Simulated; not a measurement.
The calculation used an electronic-structure code, DFT PBE, scalar-relativistic, plane waves, PAW. All cells share a 420 eV cutoff and Γ-centred k meshes spaced at most about 0.3 Å⁻¹ (about 0.25 or finer for metals, 2π included). No spin polarisation in the final relaxations.

Temperature and zero-point effects are left out. All come from trial cells, and lower structures may exist.

Task: Order these relaxed structures of Zn₂GeN₃ by energy, lowest first, with the energy over the lowest of them.
A.

```xyz
6
Lattice="2.8731 0.0000 0.0000 0.0000 4.4954 2.6289 0.0000 -4.4954 2.6289" Properties=species:S:1:pos:R:3 pbc="T T T"
Zn    0.0000   -1.3588    2.9636
Zn    0.0000    1.3588    2.9636
Ge    1.4366    0.0000    0.2822
N     1.4366    0.0000    2.2037
N     0.0000   -3.2332    2.3664
N     0.0000    3.2332    2.3664
```

B.

```xyz
6
Lattice="2.7261 1.5739 2.6074 -2.7261 1.5739 2.6074 0.0000 -3.1479 2.6074" Properties=species:S:1:pos:R:3 pbc="T T T"
Zn    0.0000    0.0000    5.1458
Zn    0.0000    0.0000    2.6762
Ge    0.0000    0.0000    0.0000
N    -1.3631    0.7870    1.3037
N     1.3631    0.7870    1.3037
N     0.0000   -1.5739    1.3037
```

C.

```xyz
6
Lattice="2.1689 -4.7834 0.0000 2.1689 4.7834 0.0000 0.0000 0.0000 3.0719" Properties=species:S:1:pos:R:3 pbc="T T T"
Zn    2.1689   -1.4547    1.5360
Zn    2.1689    1.4547    1.5360
Ge    0.0000    0.0000    0.0000
N     2.1689    0.0000    0.0000
N     2.1689   -3.4733    1.5360
N     2.1689    3.4733    1.5360
```

D.

```xyz
6
Lattice="3.0016 0.0000 0.0000 -1.5008 2.5994 0.0000 0.0000 0.0000 7.6676" Properties=species:S:1:pos:R:3 pbc="T T T"
Zn    0.0000    1.7330    6.4422
Zn    1.5008    0.8665    1.2254
Ge    0.0000    0.0000    3.8338
N     0.0000    1.7330    2.7336
N     1.5008    0.8665    4.9340
N     0.0000    0.0000    0.0000
```

Result: A (0 meV/atom), C (109 meV/atom), D (152 meV/atom), B (729 meV/atom). Forms: A Amm2; C Cmmm; D Zn and Ge ordered on rock salt sites, P-3m1; B R-3m. Counting N atoms around Ge and Zn (those within 1.25 times the shortest such distance or 1.15 times the sum of covalent radii): A has Zn 4, Ge 5; C has Zn 5, Ge 6; D has Zn 6, Ge 6; B has Zn 3, Ge 6. Even the lowest lies +0.27 eV/atom against the elements.

In Amm2, Cmmm, P-3m1, R-3m an odd number of electrons in the primitive cell allows no gap without spin; a larger cell or a magnetic state could open one. A magnetic state wasn't ruled out in cells without spin, among them R-3m. Cells relaxed within their symmetry can be saddle points. The Amm2 cell of Zn2GeN3 came from shaking the Cmmm one. Some structure types and database cells were kept out of the candidates from the start, so a known form may be missing.

Time and hardware: 4 of the runs behind this (PBE cell relaxation; inputs of 6 atoms) took 37 s to 1.8 min of wall time each, on one thread of Intel Xeon 6975P-C (Granite Rapids). Launch command: `dft run input.yaml --threads 1 --pin off --max-ram 2560MiB --backend cpu --events-out ev --progress --plain --runs-dir out`. The hosts were shared, and the program was a development build.
